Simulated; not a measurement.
**How far is PAW off for BeS?**

```
Be S
1.0
     3.43903    0.00000    0.00000
    -1.71952    2.97829    0.00000
     0.00000    0.00000    5.66711
Be S
2 2
Direct
  0.33333 0.66667 0.00093
  0.66667 0.33333 0.50093
  0.33333 0.66667 0.37507
  0.66667 0.33333 0.87507
```

Atom numbers follow the list: Be1, Be2, S3, S4.

The structure comes from a relaxation in the same program, started in the wurtzite type, and has space group P6_3mc. Whether it is a known phase or the ground state wasn't checked.

All numbers are computed: DFT, PBE, PAW with the program's default frozen-core files, scalar-relativistic; DFT, PBE, all-electron PAW with datasets made for the crystal, scalar-relativistic; DFT, PBE, all-electron LAPW, scalar-relativistic.

For PAW: a Γ-centred 13×13×7 k mesh, Fermi–Dirac smearing of 0.08 eV, cutoff 420 eV, no spin polarisation. The crystal-made all-electron datasets (AE datasets) take a cutoff of 260 eV at this cell. LAPW targets a basis error of 1 meV/atom. The runs share mesh, smearing and spin set-up. Plane-wave (PAW) pressures include the program's estimate of the Pulay term.

Stress and pressure are positive in compression.

Levels count from the top of the valence band.

| quantity | PAW | AE datasets | LAPW |
| --- | --- | --- | --- |
| pressure (GPa) | 0.02 | 0.00 | 0.00 |
| band gap (eV) | 3.706 | 3.708 | 3.708 |
| highest filled level at Γ (eV) | 0.000 | 0.000 | 0.000 |
| lowest empty level at Γ (eV) | 5.081 | 5.082 | 5.082 |
| highest filled level at H (eV) | -1.582 | -1.581 | -1.581 |
| lowest empty level at H (eV) | 5.411 | 5.412 | 5.412 |
| highest filled level at K (eV) | -2.899 | -2.898 | -2.898 |
| lowest empty level at K (eV) | 3.706 | 3.708 | 3.708 |
| field gradient Vzz at S3 (10²¹ V/m²) | 0.43 | 0.43 | – |

PAW's pressure differs from the LAPW value by +0.02 GPa.

Run times: 3 timed runs behind this (inputs of 4 atoms) took 19 to 39 s of wall time each, on one thread (processor not recorded). The program was a development build.
